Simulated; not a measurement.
**C: start and end of a relaxation**

The cell of C is invented: 4-connected net of one element (C222, No. 21). The dimensions are guesses.

start.cif

```cif
data_structure
_symmetry_space_group_name_H-M 'P 1'
_symmetry_Int_Tables_number 1
_cell_length_a 3.6590
_cell_length_b 3.6590
_cell_length_c 2.4120
_cell_angle_alpha 90.000
_cell_angle_beta 90.000
_cell_angle_gamma 132.337
_cell_volume 23.87
loop_
_atom_site_label
_atom_site_type_symbol
_atom_site_fract_x
_atom_site_fract_y
_atom_site_fract_z
_atom_site_occupancy
C1 C 0.50000 0.50000 0.00000 1
C2 C 0.28916 0.00712 0.24056 1
C3 C 0.71084 0.99288 0.24056 1
C4 C 0.99288 0.71084 0.75944 1
C5 C 0.00712 0.28916 0.75944 1
```

These are results of DFT PBE, scalar-relativistic, plane waves, PAW, not measurements. Cutoff 420 eV, Gaussian smearing, Γ-centred meshes. Cell and atoms relax first on a coarse mesh and then on a converged one. In between, the cell is made exact in the group found at 0.06 Å. The steps can't lower the symmetry of their start. No spin polarisation.

end.cif

```cif
data_structure
_symmetry_space_group_name_H-M 'P 1'
_symmetry_Int_Tables_number 1
_cell_length_a 3.8951
_cell_length_b 3.8951
_cell_length_c 2.5891
_cell_angle_alpha 90.000
_cell_angle_beta 90.000
_cell_angle_gamma 134.420
_cell_volume 28.06
loop_
_atom_site_label
_atom_site_type_symbol
_atom_site_fract_x
_atom_site_fract_y
_atom_site_fract_z
_atom_site_occupancy
C1 C 0.50000 0.50000 0.00000 1
C2 C 0.30189 0.99543 0.23628 1
C3 C 0.69811 0.00457 0.23628 1
C4 C 0.00457 0.69811 0.76372 1
C5 C 0.99543 0.30189 0.76372 1
```

The symmetry stays C222 (No. 21). The volume per atom grows by 17.5 %, from 4.8 to 5.6 Å³. The shortest distance goes from 1.45 Å (C–C) to 1.52 Å (C–C). The energy falls by about 0.37 eV/atom (the start's value is from the coarse mesh).

| Quantity | Value |
| --- | --- |
| Volume per atom | 5.61 Å³ |
| Density | 3.55 g/cm³ |
| Energy over the standard state | +0.988 eV/atom |
| Gap on the 8×8×10 mesh of the 5-atom cell | 3.32 eV |

Energies count from the standard state of C at the same level. It lies above the standard state, so it could only be metastable.

The last run used Gaussian smearing of 0.02 eV. Kohn–Sham gaps at this level usually fall short of measured ones. The reference form of C is held partly by dispersion forces, which this level lacks. A structure relaxed within its symmetry needn't be a true minimum. In all, the 3 runs took 36 s on 1 thread of Intel(R) Xeon(R) Platinum 8488C (Sapphire Rapids) (shared host). Another cell of C relaxed alike, in P6/mmm, lies 0.99 eV/atom lower, so this cell isn't the stable form at this level.
